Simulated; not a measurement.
Method: DFT PBE, scalar-relativistic, plane waves, PAW. All cells share a 420 eV cutoff and Γ-centred k meshes spaced at most about 0.3 Å⁻¹ (2π included). No spin polarisation.

All energies are static (0 K, no zero-point motion).

Compare these two cells of Mg2CdTe3, each relaxed at this level.

A.

```
CELL_PARAMETERS angstrom
4.63322 0.00000 0.00000
-2.31661 4.01249 0.00000
0.00000 0.00000 11.31629
ATOMIC_POSITIONS crystal
Mg 0.33333 0.66667 0.99940
Mg 0.66667 0.33333 0.66925
Cd 0.00000 0.00000 0.33209
Te 0.00000 0.00000 0.07917
Te 0.66667 0.33333 0.42020
Te 0.33333 0.66667 0.74989
```

B.

```
CELL_PARAMETERS angstrom
4.28066 0.00000 0.00000
-2.14033 3.70716 0.00000
0.00000 0.00000 20.81584
ATOMIC_POSITIONS crystal
Mg 0.00000 0.00000 0.16750
Mg 0.00000 0.00000 0.83250
Mg 0.00000 0.00000 0.33250
Mg 0.00000 0.00000 0.66750
Cd 0.00000 0.00000 0.50000
Cd 0.00000 0.00000 0.00000
Te 0.33333 0.66667 0.08650
Te 0.33333 0.66667 0.41350
Te 0.33333 0.66667 0.75000
Te 0.66667 0.33333 0.25000
Te 0.66667 0.33333 0.58650
Te 0.66667 0.33333 0.91350
```

Question: Which is lower in energy, and by how much?

Answer: A is lower, by 106 meV/atom. A has Mg and Cd ordered on zinc blende sites, space group P3m1 (No. 156), 35.1 Å³/atom and a gap of 1.46 eV on its mesh; B has Mg and Cd ordered on nickel arsenide sites, space group P6_3/mmc (No. 194), 27.5 Å³/atom and a gap of 0.27 eV. Counting Te atoms around Cd and Mg (those within 1.25 times the shortest such distance or 1.15 times the sum of covalent radii, 1.27 where that leaves under three), A has Mg 4, Cd 4 and B has Mg 6, Cd 6. The lower one is the more open, so pressure narrows the difference. Both come from invented guesses. Shaken at random and relaxed again, A came back.

These runs have no spin–orbit coupling, which can matter for Te. Kohn–Sham gaps at this level usually fall short of measured ones. The missing spin–orbit coupling can work the other way here. Cells without such a test can be saddle points.
